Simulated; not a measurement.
Method: DFT PBE, scalar-relativistic, plane waves, PAW. Settings: cutoff 420 eV, Γ-centred meshes spaced at most about 0.3 Å⁻¹, and about 0.25 Å⁻¹ or finer for metals (2π included), Gaussian smearing. No spin polarisation.

All energies are static (0 K, no zero-point motion).

Two forms of Hf2SnTe2 were relaxed alike.

A.

```cif
data_structure
_symmetry_space_group_name_H-M 'I4/mmm'
_symmetry_Int_Tables_number 139
_cell_length_a 5.1498
_cell_length_b 5.1498
_cell_length_c 10.5142
_cell_angle_alpha 90.000
_cell_angle_beta 90.000
_cell_angle_gamma 90.000
_cell_volume 278.84
loop_
_atom_site_label
_atom_site_type_symbol
_atom_site_symmetry_multiplicity
_atom_site_Wyckoff_symbol
_atom_site_fract_x
_atom_site_fract_y
_atom_site_fract_z
_atom_site_occupancy
Hf1 Hf 4 d 0.00000 0.50000 0.25000 1
Sn1 Sn 2 a 0.00000 0.00000 0.00000 1
Te1 Te 4 e 0.00000 0.00000 0.35506 1
```

B.

```cif
data_structure
_symmetry_space_group_name_H-M 'P6/mmm'
_symmetry_Int_Tables_number 191
_cell_length_a 5.4339
_cell_length_b 5.4339
_cell_length_c 5.6671
_cell_angle_alpha 90.000
_cell_angle_beta 90.000
_cell_angle_gamma 120.000
_cell_volume 144.92
loop_
_atom_site_label
_atom_site_type_symbol
_atom_site_symmetry_multiplicity
_atom_site_Wyckoff_symbol
_atom_site_fract_x
_atom_site_fract_y
_atom_site_fract_z
_atom_site_occupancy
Hf1 Hf 2 d 0.33333 0.66667 0.50000 1
Sn1 Sn 1 b 0.00000 0.00000 0.50000 1
Te1 Te 2 c 0.33333 0.66667 0.00000 1
```

Question: Which is lower in energy, and by how much?

Answer: A is lower, by 247 meV/atom. A has space group I4/mmm (No. 139), 27.9 Å³/atom and no gap on its mesh; B has space group P6/mmm (No. 191), 29.0 Å³/atom and no gap. Counting Te atoms around Hf and Sn (those within 1.25 times the shortest such distance or 1.15 times the sum of covalent radii; the shortest distance is added where it is long for a bond), A has Hf 4, Sn 10 from 3.7 Å and B has Hf 2, Sn 12 from 4.2 Å. The denser one is the lower, and pressure would at first widen the difference. In A, Hf is surrounded by 4 Te at 2.80 Å, 4 Hf at 3.64 Å and 4 Sn at 3.68 Å; Sn has 8 Hf at 3.68 Å and 10 Te at 3.73–3.95 Å; Te has 4 Hf at 2.80 Å, 1 Te at 3.05 Å and 5 Sn at 3.73–3.95 Å. In B, around Hf lie 2 Te at 2.83 Å, 3 Hf at 3.14 Å and 3 Sn at 3.14 Å; around Sn lie 6 Hf at 3.14 Å; around Te lie 2 Hf at 2.83 Å and 3 Te at 3.14 Å. Both come from invented guesses.

These runs have no spin–orbit coupling, which can matter for Hf and Te. Cells relaxed within their symmetry can be saddle points.
